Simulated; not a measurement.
input.yaml

```yaml
crystal:
  lattice:
    - [2.3980837605, 0.0, 0.0]
    - [0.0, 2.3980837605, 0.0]
    - [0.0, 0.0, 2.3980837605]
  atoms:
    - { symbol: Ni, position: [0.0, 0.0, 0.0] }
hamiltonian:
  xc: blyp
  pseudopotentials:
    kind: paw
    paw:
      Ni: "pseudopotentials/Ni.paw"
basis:
  ecutwfc: 420
  fft_grid_basis: typed
kpoints:
  mp_grid: { grid: [15, 15, 15], shift: [0, 0, 0] }
magnetization:
  spin_polarized: false
scf:
  occupations: { method: fermi_dirac, width: 0.1 }
  lower_state_search: "off"
output:
  stress: true
```

Output

```
Engine: dft, aarch64-unknown-linux-gnu
Pseudopotentials: kind: paw
Pseudopotential: Ni, paw, valence charge 18, recommended cutoff 420 eV (normal) 
Functional definition: BLYP
  parameter beta = 0.0042
  parameter a = 0.04918
  parameter b = 0.132
  parameter c = 0.2533
  parameter d = 0.349
  exchange = b88_x(beta = beta)
  correlation = lyp_c(a = a, b = b, c = c, d = d)
Crystal: 1 atoms, lattice volume = 13.791 Å³
Basis set: ecut = 420 eV, 257 PW (Γ), exchange–correlation on 36×36×36 points (8 copies of the dense FFT grid, shifted against one another)
Bands: 13, of which v1, the nominal top of the filled ones, is band 9 counted from 1 (8 counted from 0)
Symmetry: 48 space group operations
Space group: Pm-3m (ITA 221), of the structure as read, at distance tolerance 2.4e-5 Å
k-points: 120 of 3375
Non-local potential: Ni, projectors of the file, l = 0: 3, l = 1: 2, l = 2: 3, l = 3: 1
PAW form: soft (Blöchl's): semilocal exchange-correlation on the pseudo side does not see the compensation charge
PAW frozen core: Ni, regenerated for the run's functional, and the local potential with it (the file was generated under x = pbe(κ = 0.804, μ = 0.2195149727645171), c = pbe(β = 0.06672455060314922))
PAW one-centre angular grid: Ni, 590 points (default); XC on 64 Gauss nodes
Initial density: superposition of atomic densities (neutral atoms: chi_scale 0, normalization atom), corrected by the library's trained network
Initial wavefunctions: pseudopotential atomic-orbital guess
Functional: x = b88, c = lyp
SCF iter   1: F=—  HF=-5847.765253 eV  |F-HF|=—  |Δ(HF+E_count)|=         —  Δρ=2.29e-2  dr2=5.19e-2  ethr=1.77e-3  ⟨swp⟩=5.4  Hψ=8105  notcnv=0
SCF iter   2: F=—  HF=-5847.760936 eV  |F-HF|=—  |Δ(HF+E_count)|=   4.32e-3  Δρ=1.40e-2  dr2=2.19e-2  ethr=2.88e-4  ⟨swp⟩=1.0  Hψ=2520  notcnv=0
SCF iter   3: F=—  HF=-5847.757687 eV  |F-HF|=—  |Δ(HF+E_count)|=   3.25e-3  Δρ=3.01e-3  dr2=7.91e-4  ethr=1.21e-4  ⟨swp⟩=1.0  Hψ=1568  notcnv=0
SCF iter   4: F=—  HF=-5847.757581 eV  |F-HF|=—  |Δ(HF+E_count)|=   1.06e-4  Δρ=4.48e-4  dr2=8.22e-6  ethr=4.39e-6  ⟨swp⟩=2.3  Hψ=2074  notcnv=0
SCF iter   5: F=—  HF=-5847.757600 eV  |F-HF|=—  |Δ(HF+E_count)|=   1.90e-5  Δρ=2.16e-5  dr2=4.15e-8  ethr=4.57e-8  ⟨swp⟩=2.4  Hψ=2390  notcnv=0
SCF iter   6: F=-5847.757600 eV  HF=-5847.757600 eV  |F-HF|=3.47e-10  |Δ(HF+E_count)|=   6.65e-8  Δρ=2.64e-6  dr2=5.02e-10  ethr=2.31e-10  ⟨swp⟩=3.0  Hψ=6052  notcnv=0
SCF 1 converged in 6 iterations: F = -5847.757600 eV  dr2 = 5.02e-10
SCF converged after 6 iterations
Free energy (F): -5847.757600 eV
Harris-Foulkes:  -5847.757600 eV  (|F-HF|=3.47e-10)
Internal energy: -5847.676082 eV  (E = F + TS)
E sigma→0 (E₀):  -5847.716841 eV
Entropy (-TS):   -0.081518 eV (-81.518 meV/atom)
Fermi energy:    13.657937 eV
--- Per-component energies (eV) ---
  E_band       = -354.235424
  E_kinetic    = 282.580025
  E_local      = -3922.450998  (includes V_loc(G=0)·N_el)
  E_nonlocal   = 635.004372
  E_hartree    = 1643.381762
  E_xc         = -81.921643
  E_vxc        = -105.259120  (∫ρ·V_xc dr)
  E_paw        = -1644.285042  (= ΣΔE_a)
  E_vpaw       = -530.874295  (= ΣTr[D̂ρ^β])
  E_aug_tail   = 0.000524  (compensation charges beyond the density's cutoff)
  E_ewald      = -2759.988920
  E_core_change = 0.003837  (= ΣΔE_core)
  E_smearing   = -0.081518  (= −TS)
  E_closure    = 0.000000  (closes the sum)
  Σ components = -5847.757600   (vs F -5847.757600, Δ=0.00e0)
--- Stress (GPa, compression-positive) ---
       -4.446882       0.000000       0.000000
       -0.000000      -4.446882       0.000000
        0.000000       0.000000      -4.446882
  P = ⅓ Tr σ = -4.4469 GPa (-44.469 kbar)
```

Time and hardware: the BLYP equation of state behind this took 0.83 s on 2 threads of Arm Neoverse V2. The host was shared, and the program was a development build.
